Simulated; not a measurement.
**Ba₃Co: from a trial structure to a relaxed crystal**

Method: DFT PBE, scalar-relativistic, plane waves, PAW. Cutoff 420 eV, Γ-centred k mesh, Gaussian smearing, collinear spin, first started from parallel moments.

A relaxed cell is given with its space group left out.

```
CELL_PARAMETERS angstrom
0.00000 4.27078 4.27078
4.27078 0.00000 4.27078
4.27078 4.27078 0.00000
ATOMIC_POSITIONS crystal
Ba 0.50000 0.50000 0.50000
Ba 0.25000 0.25000 0.25000
Ba 0.75000 0.75000 0.75000
Co 0.00000 0.00000 0.00000
```

Formation energies are uncorrected and refer to the elements' standard structures at the same level.

Q: What space group does it have?

A: Fm-3m (No. 225). Conventional cell: a = 8.542 Å. Ba on Wyckoff site b (1 atom of the primitive cell) has 8 Ba at 3.70 Å and 6 Co at 4.27 Å; Ba on Wyckoff site c (2 atoms of the primitive cell) is coordinated by 4 Ba at 3.70 Å, 4 Co at 3.70 Å and 6 Ba at 4.27 Å; Co is coordinated by 8 Ba at 3.70 Å and 6 Ba at 4.27 Å.

Q: What is its formation energy per atom?

A: 0.63 eV/atom.

Q: Is it a metal?

A: Yes, bands cross the Fermi level on the 10×10×10 mesh.

Q: What net moment does it keep?

A: 0.26 μB per atom, with site moments up to 1.82 μB.

The final run used a 10×10×10 mesh on its 4-atom cell and 0.10 eV smearing. For metals, differences of a few meV/atom aren't resolved. The cell came from a trial start, so Ba₃Co may not exist in this structure.

Cost: 3 runs of about 5.5 core-minutes in all, on Arm Neoverse V1 (shared hosts).